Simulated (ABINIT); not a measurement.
# Al2BP (P3m1) in ABINIT: settings compared

The runs below take Al2BP through single point, with BLYP, PBEsol, PBE.

All numbers are computed with ABINIT 10.8.3 (patched build); they aren't measurements. Logs are shortened: lines on timing, memory, paths and dates and some standing lists are left out, and cuts for length are marked. The log counts tension as positive stress, the text compression.

## (1) Starting point

It takes space group P3m1 (No. 156, trigonal). The conventional cell has a = 3.431 Å, b = 3.431 Å, c = 6.675 Å, α = 90.00°, β = 90.00°, γ = 120.00°. Around Al (site symmetry 3m) lie 1 B at 2.08 Å and 3 P at 2.35 Å. Al (site symmetry 3m) is surrounded by 3 B at 2.21 Å and 1 P at 2.37 Å. B (site symmetry 3m) has 4 Al at 2.08 to 2.21 Å as nearest neighbours. P (site symmetry 3m) has 4 Al at 2.35 to 2.37 Å as nearest neighbours.

The cell was built by a generator and needn't be a form met in nature.

## (2) Single point, BLYP (cell stretched)

run.abi reads:

```
pp_dirpath "./"
pseudos "Al.upf, B.upf, P.upf"

acell 6.652112282 6.6521263637 12.9412170987
rprim
     1.0000000000     0.0000000000     0.0000000000
    -0.5000003989     0.8660251735     0.0000000000
     0.0000000000     0.0000000000     1.0000000000
ntypat 3
znucl 13 5 15
natom 4
typat 1 1 2 3
xred
     0.3333300000     0.6666700000     0.9299400000
     0.6666700000     0.3333300000     0.4734900000
     0.3333300000     0.6666700000     0.6186100000
     0.6666700000     0.3333300000     0.1188900000
chkprim 0
chksymtnons 0
tolsym 1.0e-6

ecut 28.0

kptopt 1
ngkpt 7 7 3
nshiftk 1
shiftk 0.0 0.0 0.0

ixc -106131

nband 11
occopt 3
tsmear 0.05 eV

nstep 100
tolvrs 1.0e-10

iomode 3
prtwf 0
prtden 0
prteig 0
prtebands 0
prtvol 2
```

Potentials or basis: PseudoDojo NC SR PBE v0.4.1 standard.

Run with:

```sh
> abinit run.abi > log 2>&1
```

run.abo:

```text
.Version 10.8.3 of ABINIT
 Symmetries : space group P1 (#  1); Bravais aP (primitive triclinic)
================================================================================
 Values of the parameters that define the memory need of the present run
     intxc =       0    ionmov =       0      iscf =       7    lmnmax =       6
     lnmax =       6     mgfft =      64  mpssoang =       3    mqgrid =    3083
     natom =       4  nloc_mem =       1    nspden =       1   nspinor =       1
    nsppol =       1      nsym =       1    n1xccc =    2501    ntypat =       3
    occopt =       3   xclevel =       2
       mpw =        3522          nfft =       65536          nkpt =          74
================================================================================
================================================================================

--------------------------------------------------------------------------------
------------- Echo of variables that govern the present computation ------------
--------------------------------------------------------------------------------
 -outvars: echo values of preprocessed input variables --------
            acell      6.6521122820E+00  6.6521263637E+00  1.2941217099E+01 Bohr
              amu      2.69815390E+01  1.08110000E+01  3.09737620E+01
          chkprim           0
      chksymtnons           0
             ecut      2.80000000E+01 Hartree
              ixc     -106131
         kptrlatt        7    0    0      0    7    0      0    0    3
          kptrlen      3.88236513E+01
            natom           4
            nband          11
            ngfft          32      32      64
             nkpt          74
            nstep         100
             nsym           1
           ntypat           3
           occopt           3
           prtden           0
        prtebands           0
           prteig           0
           prtvol           2
            prtwf           0
            rprim      1.0000000000E+00  0.0000000000E+00  0.0000000000E+00
                      -5.0000039890E-01  8.6602517350E-01  0.0000000000E+00
                       0.0000000000E+00  0.0000000000E+00  1.0000000000E+00
          spgroup           1
           tolsym      1.00000000E-06
           tolvrs      1.00000000E-10
           tsmear      1.83746611E-03 Hartree
            typat      1  1  2  3
           xangst     -2.1020779317E-05  2.0323712923E+00  6.3684124719E+00
                       1.7600890015E+00  1.0161704034E+00  3.2425528758E+00
                      -2.1020779317E-05  2.0323712923E+00  4.2363632484E+00
                       1.7600890015E+00  1.0161704034E+00  8.1418216099E-01
            xcart     -3.9723515863E-05  3.8406251285E+00  1.2034555429E+01
                       3.3260861701E+00  1.9202837597E+00  6.1275368841E+00
                      -3.9723515863E-05  3.8406251285E+00  8.0055663094E+00
                       3.3260861701E+00  1.9202837597E+00  1.5385813009E+00
             xred      3.3333000000E-01  6.6667000000E-01  9.2994000000E-01
                       6.6667000000E-01  3.3333000000E-01  4.7349000000E-01
                       3.3333000000E-01  6.6667000000E-01  6.1861000000E-01
                       6.6667000000E-01  3.3333000000E-01  1.1889000000E-01
            znucl       13.00000    5.00000   15.00000

================================================================================

 chkinp: Checking input parameters for consistency.

================================================================================
== DATASET  1 ==================================================================

--- !DatasetInfo
iteration_state: {dtset: 1, }
dimensions: {natom: 4, nkpt: 74, mband: 11, nsppol: 1, nspinor: 1, nspden: 1, mpw: 3522, }
cutoff_energies: {ecut:  28.0, pawecutdg:  -1.0, }
electrons: {nelect:   1.40000000E+01, charge:   0.00000000E+00, occopt:   3.00000000E+00, tsmear:   1.83746611E-03, }
meta: {optdriver: 0, ionmov: 0, optcell: 0, iscf: 7, paral_kgb: 0, }
...

 Real(R)+Recip(G) space primitive vectors, cartesian coordinates (Bohr,Bohr^-1):
 R(1)=  6.6521123  0.0000000  0.0000000  G(1)=  0.1503282  0.0867921  0.0000000
 R(2)= -3.3260658  5.7609089  0.0000000  G(2)=  0.0000000  0.1735837  0.0000000
 R(3)=  0.0000000  0.0000000 12.9412171  G(3)=  0.0000000  0.0000000  0.0772725
 Unit cell volume ucvol=  4.9593608E+02 bohr^3
 Angles (23,13,12)=  9.00000000E+01  9.00000000E+01  1.20000026E+02 degrees

[... 307 lines left out ...]
  2.32E-16 4.83E-14 6.10E-08
  -0.2857 -0.1429  0.3333    1  3.63022E-06 kpt; spin; max resid(k); each band:
  3.33E-17 4.80E-17 4.88E-17 6.96E-17 5.03E-17 4.08E-17 5.99E-17 5.96E-17
  9.20E-16 1.85E-14 3.63E-06
  -0.1429 -0.1429  0.3333    1  3.33816E-09 kpt; spin; max resid(k); each band:
  3.64E-17 4.59E-17 5.90E-17 6.02E-17 6.98E-17 6.91E-17 7.85E-17 6.44E-17
  3.25E-16 9.31E-14 3.34E-09
 reduced coordinates (array xred) for    4 atoms
       0.333330000000      0.666670000000      0.929940000000
       0.666670000000      0.333330000000      0.473490000000
       0.333330000000      0.666670000000      0.618610000000
       0.666670000000      0.333330000000      0.118890000000
 rms dE/dt=  4.1157E-02; max dE/dt=  1.1382E-01; dE/dt below (all hartree)
    1      -0.000023146159      0.000021164550     -0.083061794465
    2       0.000011577427     -0.000009891908     -0.015957373418
    3      -0.000012774574      0.000010983977     -0.014796414168
    4       0.000024343352     -0.000022256786      0.113816250395

 cartesian coordinates (angstrom) at end:
    1     -0.00002102077932     2.03237129226657     6.36841247193106
    2      1.76008900153977     1.01617040342481     3.24255287581418
    3     -0.00002102077932     2.03237129226657     4.23636324844750
    4      1.76008900153977     1.01617040342481     0.81418216098660

 cartesian forces (hartree/bohr) at end:
    1      0.00000347952195    -0.00000166492348     0.00641840415140
    2     -0.00000174041187     0.00000071223863     0.00123307880414
    3      0.00000192038027    -0.00000079791358     0.00114336859827
    4     -0.00000365949035     0.00000175059843    -0.00879485155381
 frms,max,avg= 3.1803189E-03 8.7948516E-03  -1.711E-12  6.279E-12 -1.291E-08 h/b

 cartesian forces (eV/Angstrom) at end:
    1      0.00017892421253    -0.00008561380744     0.33004761158758
    2     -0.00008949557663     0.00003662478293     0.06340746151293
    3      0.00009874992401    -0.00004103036619     0.05879437725047
    4     -0.00018817855991     0.00009001939070    -0.45224945035097
 frms,max,avg= 1.6353857E-01 4.5224945E-01  -8.796E-11  3.229E-10 -6.639E-07 e/A
 length scales=  6.652112282000  6.652126363700 12.941217098700 bohr
              =  3.520146221614  3.520153673329  6.848197165334 angstroms
 Fermi (or HOMO) energy (hartree) =   0.14917   Average Vxc (hartree)=  -0.31287
 Eigenvalues (hartree) for nkpt=  74  k points:
 kpt#   1, nband= 11, wtk=  0.00680, kpt=  0.0000  0.0000  0.0000 (reduced coord)
  -0.26603   -0.14801   -0.06294    0.13393    0.18265    0.18266    0.23051    0.23051
   0.25295    0.35372    0.38465
      occupation numbers for kpt#   1
   2.00000    2.00000    2.00000    1.99950    0.00000    0.00000    0.00000    0.00000
   0.00000    0.00000    0.00000
 kpt#   2, nband= 11, wtk=  0.01361, kpt=  0.1429  0.0000  0.0000 (reduced coord)
  -0.25701   -0.13850   -0.05403    0.12811    0.13546    0.16779    0.18670    0.22000
   0.26484    0.34423    0.39161
      occupation numbers for kpt#   2
   2.00000    2.00000    2.00000    1.99998    1.99885    0.00008    0.00000    0.00000
   0.00000    0.00000    0.00000
 kpt#   3, nband= 11, wtk=  0.01361, kpt=  0.2857  0.0000  0.0000 (reduced coord)
  -0.23209   -0.11168   -0.03089    0.04772    0.10800    0.13013    0.14310    0.19962
   0.28799    0.29662    0.33051
      occupation numbers for kpt#   3
   2.00000    2.00000    2.00000    2.00000    2.00000    1.99994    1.92893    0.00000
[... 412 lines left out ...]
      occupation numbers for kpt#  72
   2.00000    2.00000    2.00000    2.00000    2.00000    2.00000    2.00000    1.99359
   0.00000    0.00000    0.00000
 kpt#  73, nband= 11, wtk=  0.01361, kpt= -0.2857 -0.1429  0.3333 (reduced coord)
  -0.21004   -0.09925   -0.00494    0.02957    0.07638    0.09757    0.11590    0.14970
   0.26619    0.29705    0.35411
      occupation numbers for kpt#  73
   2.00000    2.00000    2.00000    2.00000    2.00000    2.00000    2.00000    0.85573
   0.00000    0.00000    0.00000
 kpt#  74, nband= 11, wtk=  0.01361, kpt= -0.1429 -0.1429  0.3333 (reduced coord)
  -0.23800   -0.13480    0.00049    0.06647    0.09680    0.13092    0.14367    0.18086
   0.29596    0.33609    0.37452
      occupation numbers for kpt#  74
   2.00000    2.00000    2.00000    2.00000    2.00000    1.99990    1.90440    0.00000
   0.00000    0.00000    0.00000
 Total charge density [el/Bohr^3]
)     Maximum=    1.3206E-01  at reduced coord.    0.3438    0.6875    0.6875
)Next maximum=    1.3206E-01  at reduced coord.    0.3125    0.6563    0.6875
)     Minimum=    2.1379E-03  at reduced coord.    0.6875    0.3438    0.4688
)Next minimum=    2.1379E-03  at reduced coord.    0.6563    0.3125    0.4688
   Integrated=    1.4000E+01

--- !EnergyTerms
iteration_state     : {dtset: 1, }
comment             : Components of total free energy in Hartree
kinetic             :  5.96288687021200E+00
hartree             :  1.39920254941796E+00
xc                  : -5.16231258147090E+00
Ewald energy        : -1.37955729827401E+01
psp_core            :  5.53589608698806E-01
local_psp           : -5.16795964564881E+00
non_local_psp       :  1.90717194438721E+00
internal            : -1.43029942371438E+01
'-kT*entropy'       : -7.61776721746943E-04
total_energy        : -1.43037560138655E+01
total_energy_eV     : -3.89225029661569E+02
band_energy         :  3.49140509023806E-02
...

 Cartesian components of stress tensor (hartree/bohr^3)
  sigma(1 1)= -5.53252908E-05  sigma(3 2)= -5.14328346E-09
  sigma(2 2)= -5.53611298E-05  sigma(3 1)=  9.10448234E-09
  sigma(3 3)=  1.41688953E-04  sigma(2 1)= -3.11527196E-08

-Cartesian components of stress tensor (GPa)         [Pressure= -3.0404E-01 GPa]
- sigma(1 1)= -1.62772625E+00  sigma(3 2)= -1.51320624E-04
- sigma(2 2)= -1.62878067E+00  sigma(3 1)=  2.67863118E-04
- sigma(3 3)=  4.16863293E+00  sigma(2 1)= -9.16544654E-04

== END DATASET(S) ==============================================================
================================================================================

 -outvars: echo values of variables after computation  --------
            acell      6.6521122820E+00  6.6521263637E+00  1.2941217099E+01 Bohr
           etotal     -1.4303756014E+01
            fcart      3.4795219482E-06 -1.6649234772E-06  6.4184041514E-03
                      -1.7404118692E-06  7.1223863026E-07  1.2330788041E-03
                       1.9203802724E-06 -7.9791358405E-07  1.1433685983E-03
                      -3.6594903514E-06  1.7505984310E-06 -8.7948515538E-03
            rprim      1.0000000000E+00  0.0000000000E+00  0.0000000000E+00
                      -5.0000039890E-01  8.6602517350E-01  0.0000000000E+00
                       0.0000000000E+00  0.0000000000E+00  1.0000000000E+00
           strten     -5.5325290771E-05 -5.5361129815E-05  1.4168895348E-04
                      -5.1432834641E-09  9.1044823384E-09 -3.1152719595E-08
           xangst     -2.1020779317E-05  2.0323712923E+00  6.3684124719E+00
                       1.7600890015E+00  1.0161704034E+00  3.2425528758E+00
                      -2.1020779317E-05  2.0323712923E+00  4.2363632484E+00
                       1.7600890015E+00  1.0161704034E+00  8.1418216099E-01
             xred      3.3333000000E-01  6.6667000000E-01  9.2994000000E-01
                       6.6667000000E-01  3.3333000000E-01  4.7349000000E-01
                       3.3333000000E-01  6.6667000000E-01  6.1861000000E-01
                       6.6667000000E-01  3.3333000000E-01  1.1889000000E-01
 Calculation completed.
```

It took 1.8 min on 1 thread of Arm Neoverse V1, shared host; peak memory 0.11 GiB.

What came out:

```yaml
Free_energy: -389.2250 eV
Pressure: -0.3 GPa
Largest_force: 0.452 eV/Å
Band_gap_on_the_k_mesh: none (metal or under the smearing width)
Valence_electrons_inside_the_program's_atomic_spheres: Al 0.92, 0.86; B 2.25; P 2.82
```

Forces in eV/Å, atoms in the order of the input:
```
Al   0.000  0.000  0.330
Al   0.000  0.000  0.063
B    0.000  0.000  0.059
P    0.000  0.000 -0.452
```

Stress tensor (GPa, compression positive):
```
 1.63  0.00  0.00
 0.00  1.63  0.00
 0.00  0.00 -4.17
```

Caveat: the potentials were made for another functional, which shifts forces and pressure.

[end of part 1 of 3]
